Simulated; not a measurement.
Runs of the program on BAs. The structure is orthorhombic, space group Pmmm (No. 47). Conventional cell: a = 2.128 Å, b = 3.174 Å, c = 4.951 Å, α = 90.00°, β = 90.00°, γ = 90.00°. B (site symmetry mmm) has 2 B at 2.13 Å as nearest neighbours. Around As (site symmetry mmm) lie 2 As at 2.13 Å. The cell was built by a generator and needn't be a form met in nature.

| task | level | cell | cutoff (eV) | points for each segment of the path | gap on the mesh (eV) | pressure (GPa) | relaxed volume (Å³/atom) |
| --- | --- | --- | --- | --- | --- | --- | --- |
| band structure | HSEsol | as given | 420 | 4 | none | 4.4 | - |
| relaxation of cell and atoms | HSEsol | relaxed | 420 | - | none | 0.0 | (b) |
| single point | r2SCANh | as given | 500 | - | none | 6.5 | - |
| relaxation of cell and atoms | HSE03 | relaxed | 420 | - | none | 0.0 | 12.57 |
| single point | r2SCAN50 | as given | 500 | - | - | (a) | - |

Alike in all rows: potentials or basis built-in PAW; no spin polarisation; k mesh 6 × 4 × 3; smearing fermi-dirac 0.05 eV; the mesh is coarse, so values aren't converged.

**Question.** Fill in the values left out.

**Answer.** (a) 4.2; (b) 12.32.

Caveats: all runs use coarse meshes; the PAW data sets come from PBE, with cores solved anew for the run's functional, which leaves a small shift of forces and pressure; the thresholds are loose for stress (some runs); the volume moved by over 15 % (some runs); the plane-wave basis is chosen anew once the cell has moved, so the energies of steps on either side of that aren't comparable (some runs).

A k mesh can miss the band edges, and the runs leave out spin-orbit coupling on As.

A gap of «none» marks a metal or a gap under the smearing width.

Wall-clock times with 2 atoms in the input: r2SCANh single point, 24 s; r2SCAN50 single point, 32 s; HSEsol band structure, 33 s; HSE03 cell relaxation, 3.8 min; HSEsol cell relaxation, 3.9 min. They ran on one NVIDIA H100 GPU, with 2 threads of AMD EPYC 7R13 (Zen 3). This isn't a like-for-like benchmark. The hosts were shared, so the times are rough. The program was a development build.
